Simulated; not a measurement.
SnI2, one cell by several methods

```xyz
3
Lattice="0.0000 3.9310 3.9310 3.9310 0.0000 3.9310 3.9310 3.9310 0.0000" Properties=species:S:1:pos:R:3 pbc="T T T"
Sn    0.0000    0.0000    0.0000
I     1.9655    1.9655    1.9655
I     5.8964    5.8964    5.8964
```

Atoms are numbered in the order listed.

The conventional cell has a = 7.862 Å, b = 7.862 Å, c = 7.862 Å, α = 90.00°, β = 90.00°, γ = 90.00°. Sn (atom 1) has 8 I at 3.40 Å as nearest neighbours. I (atom 2) is surrounded by 4 Sn at 3.40 Å.

The structure comes from a relaxation in the same program, started in the fluorite type, and has space group Fm-3m. Whether it is a known phase or the ground state wasn't checked.

No spin–orbit coupling, which matters for the heavy atoms here.

Levels of theory: DFT, PBE, PAW with the program's default frozen-core files, scalar-relativistic; DFT, PBE, all-electron LAPW, scalar-relativistic.

For PAW: a Γ-centred 11×11×11 k mesh, Fermi–Dirac smearing of 0.03 eV, cutoff 420 eV, no spin polarisation. LAPW targets a basis error of 1 meV/atom. The runs share mesh, smearing and spin set-up. Plane-wave (PAW) pressures include the program's estimate of the Pulay term.

Stress and pressure are positive in compression.

Levels count from the top of the valence band.

PAW results:

| quantity | PAW |
| --- | --- |
| pressure (GPa) | 0.00 |
| band gap (eV) | 1.454 |
| highest filled level at Γ (eV) | -1.283 |
| lowest empty level at Γ (eV) | 1.770 |
| highest filled level at W (eV) | -0.143 |
| lowest empty level at W (eV) | 2.945 |
| highest filled level at L (eV) | -0.283 |
| lowest empty level at L (eV) | 2.892 |

Question: What does all-electron LAPW give for the same quantities?

Answer: 
```csv
quantity,LAPW
pressure (GPa),0.00
band gap (eV),1.455
highest filled level at Γ (eV),-1.283
lowest empty level at Γ (eV),1.770
highest filled level at W (eV),-0.143
lowest empty level at W (eV),2.945
highest filled level at L (eV),-0.283
lowest empty level at L (eV),2.892
```

Run times: of two timed runs behind this (inputs of 3 atoms), the shorter needed 29 s of wall time and the longer 52 s, on one thread (processor not recorded). The program was a development build.
